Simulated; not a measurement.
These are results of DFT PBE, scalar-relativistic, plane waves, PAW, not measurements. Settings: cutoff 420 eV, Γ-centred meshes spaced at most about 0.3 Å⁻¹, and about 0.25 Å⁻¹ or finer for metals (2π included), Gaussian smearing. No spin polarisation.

These are static total energies at zero pressure.

Two relaxed structures of Zr2Te3O:

A.

```cif
data_structure
_symmetry_space_group_name_H-M 'Amm2'
_symmetry_Int_Tables_number 38
_cell_length_a 5.4284
_cell_length_b 3.4717
_cell_length_c 15.6488
_cell_angle_alpha 90.000
_cell_angle_beta 90.000
_cell_angle_gamma 90.000
_cell_volume 294.92
loop_
_atom_site_label
_atom_site_type_symbol
_atom_site_symmetry_multiplicity
_atom_site_Wyckoff_symbol
_atom_site_fract_x
_atom_site_fract_y
_atom_site_fract_z
_atom_site_occupancy
Zr1 Zr 2 a 0.00000 0.00000 0.08523 1
Zr2 Zr 2 b 0.50000 0.50000 0.37617 1
Te1 Te 2 a 0.00000 0.50000 0.23451 1
Te2 Te 2 a 0.00000 0.00000 0.43219 1
Te3 Te 2 b 0.50000 0.50000 0.05550 1
O1 O 2 b 0.50000 0.00000 0.31640 1
```

B.

```cif
data_structure
_symmetry_space_group_name_H-M 'I4/mmm'
_symmetry_Int_Tables_number 139
_cell_length_a 5.8829
_cell_length_b 5.8829
_cell_length_c 9.6865
_cell_angle_alpha 90.000
_cell_angle_beta 90.000
_cell_angle_gamma 90.000
_cell_volume 335.23
loop_
_atom_site_label
_atom_site_type_symbol
_atom_site_symmetry_multiplicity
_atom_site_Wyckoff_symbol
_atom_site_fract_x
_atom_site_fract_y
_atom_site_fract_z
_atom_site_occupancy
Zr1 Zr 4 e 0.50000 0.50000 0.20238 1
Te1 Te 4 d 0.50000 0.00000 0.25000 1
Te2 Te 2 a 0.00000 0.00000 0.00000 1
O1 O 2 b 0.50000 0.50000 0.00000 1
```

Question: Which form is favoured at zero pressure, and by what margin per atom?

Answer: B is lower, by 42 meV/atom. A has space group Amm2 (No. 38), 24.6 Å³/atom and no gap on its mesh; B has space group I4/mmm (No. 139), 27.9 Å³/atom and no gap. Counting O or Te atoms around Zr (for each partner element, those within 1.25 times its shortest distance or 1.15 times the sum of covalent radii, where it is the nearest in units of that sum or under 1.3; a plus sign parts groups by distance over the sum of covalent radii; a slash parts the counts of unlike sites), A has Zr 8/2+8 and B has Zr 1+5. The lower one is the more open, so pressure narrows the difference. Both come from invented guesses.

These runs have no spin–orbit coupling, which can matter for Te. Cells relaxed within their symmetry can be saddle points.
